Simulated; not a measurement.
Calculated with an electronic-structure code: Rb$_{3}$Sb$_{2}$Au$_{3}$, relaxation

Input:

```yaml
crystal:
  lattice:
    - [6.312425, 0.0, 0.0]
    - [-3.156212, 5.466725, 0.0]
    - [-3.156212, 1.822242, 7.305761]
  atoms:
    - { symbol: Rb, position: [0.5, 0.5, 0.5] }
    - { symbol: Au, position: [0.5, 0.0, 0.0] }
    - { symbol: Au, position: [0.0, 0.5, 0.0] }
    - { symbol: Au, position: [0.5, 0.5, 0.0] }
    - { symbol: Sb, position: [0.2423, 0.7577, 0.7269] }
    - { symbol: Sb, position: [0.7577, 0.2423, 0.2731] }
    - { symbol: Rb, position: [0.0807, 0.9193, 0.2421] }
    - { symbol: Rb, position: [0.9193, 0.0807, 0.7579] }
  symmetry: { tolerance: 0.0003 }
kpoints:
  mp_grid: { grid: [4, 4, 4], shift: [0, 0, 0] }
magnetization:
  spin_polarized: false
scf:
  occupations: { method: fermi_dirac }
  n_extra_bands: 2
hamiltonian:
  pseudopotentials: { kind: paw }
  xc: pbesol
basis:
  ecutwfc: 420
output:
  forces: true
  stress: true
  eigenvalues: true
relax:
  max_steps: 40
  cell: {}
```

Run with:

```bash
dft run input.yaml --threads 1 --pin off --max-ram 2560MiB --backend cpu --events-out ev --progress --plain --runs-dir out
```

Origin of the cell: a known structure type with other elements, at an estimated volume, so it need not be a known compound.

The smearing width isn't typed, so it takes its default of 0.1 eV.

Output (shortened):

```
SCF iter   1: F=—  HF=-61491.661509 eV  Δρ=3.05e-3  dr2=2.71e-2
SCF iter   2: F=—  HF=-61491.658247 eV  Δρ=1.27e-3  dr2=5.29e-3
SCF iter   3: F=—  HF=-61491.657598 eV  Δρ=4.72e-4  dr2=9.67e-4
SCF iter   4: F=—  HF=-61491.657591 eV  Δρ=1.40e-4  dr2=1.03e-4
SCF iter   5: F=—  HF=-61491.657620 eV  Δρ=4.84e-5  dr2=1.23e-5
SCF iter   6: F=—  HF=-61491.657596 eV  Δρ=1.13e-5  dr2=5.97e-7
SCF iter   7: F=-61491.657596 eV  HF=-61491.657596 eV  Δρ=3.93e-6  dr2=4.99e-8
relax step   1: F+E_penalty+E_count = -61491.657596 eV  Δ(F+E_penalty+E_count) = +0.000e0 eV  max|allowed force component| = 5.995e-1 eV/Å  Δτ_max = 0.0000 Å  P = -0.529 GPa  Ω = 252.109 Å³ […]
relax step   2: F+E_penalty+E_count = -61491.671104 eV  Δ(F+E_penalty+E_count) = -1.351e-2 eV  max|allowed force component| = 5.170e-1 eV/Å  Δτ_max = 0.0951 Å  P = +1.096 GPa  Ω = 252.051 Å³ […]
relax step   3: F+E_penalty+E_count = -61491.696621 eV  Δ(F+E_penalty+E_count) = -2.552e-2 eV  max|allowed force component| = 2.708e-2 eV/Å  Δτ_max = 0.0345 Å  P = +0.102 GPa  Ω = 254.556 Å³ […]
relax step   4: F+E_penalty+E_count = -61491.697809 eV  Δ(F+E_penalty+E_count) = -1.187e-3 eV  max|allowed force component| = 1.567e-2 eV/Å  Δτ_max = 0.0047 Å  P = +0.040 GPa  Ω = 255.638 Å³ […]
relax step   5: F+E_penalty+E_count = -61491.698255 eV  Δ(F+E_penalty+E_count) = -4.465e-4 eV  max|allowed force component| = 1.528e-3 eV/Å  Δτ_max = 0.0042 Å  P = -0.004 GPa  Ω = 256.660 Å³ […]
relax step   6: F+E_penalty+E_count = -61491.698820 eV  Δ(F+E_penalty+E_count) = -5.647e-4 eV  max|allowed force component| = 1.552e-3 eV/Å  Δτ_max = 0.0000 Å  P = -0.004 GPa  Ω = 256.660 Å³  stress off target by 1.36e-2 GPa […]
SCF 6 converged in 6 iterations: F = -61491.698820 eV  dr2 = 1.64e-11
basis re-selected at this cell: Δ(F+E_penalty+E_count) = -5.647e-4 eV, ΔP = -0.001 GPa vs the last step (what re-selecting the basis moved, of the pressure what is left beyond the Pulay corre […]
SCF converged after 6 iterations
Free energy (F): -61491.698820 eV
Harris-Foulkes:  -61491.698820 eV  (|F-HF|=0.00e0)
Internal energy: -61491.697491 eV  (E = F + TS)
E sigma→0 (E₀):  -61491.698155 eV
Entropy (-TS):   -0.001329 eV (-0.166 meV/atom)
Fermi energy:    8.662357 eV
--- Per-component energies (eV) ---
  E_band       = -1796.057772
  E_kinetic    = 2813.291964
  E_local      = -16608.192725  (includes V_loc(G=0)·N_el)
  E_nonlocal   = 1485.347590
  E_hartree    = 7071.156826
  E_xc         = -1343.311779
  E_vxc        = -1426.966758  (∫ρ·V_xc dr)
  E_paw        = -45408.133110  (= ΣΔE_a)
  E_vpaw       = -2201.855635  (= ΣTr[D̂ρ^β])
  E_aug_tail   = 0.004172  (compensation charges beyond the density's cutoff)
  E_ewald      = -9503.823592
  E_core_change = 1.963164  (= ΣΔE_core)
  E_smearing   = -0.001329  (= −TS)
  Σ components = -61491.698820   (vs F -61491.698820, Δ=0.00e0)
--- Forces (eV/Å), atoms counted from 1 ---
  atom   1  Rb    -0.000000     0.000000     0.000000
  atom   2  Au    -0.000000     0.000000     0.000000
  atom   3  Au     0.000000     0.000000    -0.000000
  atom   4  Au     0.000000     0.000000    -0.000000
  atom   5  Sb     0.000000     0.000000     0.000603
  atom   6  Sb    -0.000000    -0.000000    -0.000603
  atom   7  Rb    -0.000000    -0.000000    -0.001552
  atom   8  Rb     0.000000     0.000000     0.001552
  max |Σ_I F_I| component: 1.85e-17 eV/Å
--- Stress (GPa, compression-positive) ---
        0.000287       0.000000      -0.000000
        0.000000       0.000287      -0.000000
       -0.000000      -0.000000      -0.013615
  P = ⅓ Tr σ = -0.0043 GPa (-0.043 kbar)
--- Relaxed structure (5 steps of the walk, 5 accepted, 1 SCFs on fresh bases) ---
  F+E_penalty+E_count = -61491.698820 eV   max|allowed force component| = 1.552e-3 eV/Å   (the final SCF, on the basis selected at the relaxed cell)
  cell:  # Å, volume = 256.6604 Å³
    - [6.384863, -2.919e-7, -1.456e-7]
    - [-3.192431, 5.529454, -5.331e-8]
    - [-3.192431, 1.843152, 7.269845]
  atoms:
    - { symbol: Rb, position: [0.5, 0.500000, 0.5] }
    - { symbol: Au, position: [0.5, 0.0, 0.0] }
    - { symbol: Au, position: [4.879e-17, 0.5, 0.0] }
    - { symbol: Au, position: [0.5, 0.5, 0.0] }
    - { symbol: Sb, position: [0.245470, 0.754530, 0.736409] }
    - { symbol: Sb, position: [0.754530, 0.245470, 0.263591] }
    - { symbol: Rb, position: [0.080927, 0.919073, 0.242781] }
    - { symbol: Rb, position: [0.919073, 0.080927, 0.757219] }
```

Caveats: no spin-orbit coupling, though heavy elements are present; the relaxation held the start's symmetry, so the end may be a saddle point.

It ran for 47 s on 1 thread of Intel(R) Xeon(R) 6975P-C (Granite Rapids) (shared host), peak memory 0.63 GiB, from the program's own first density.
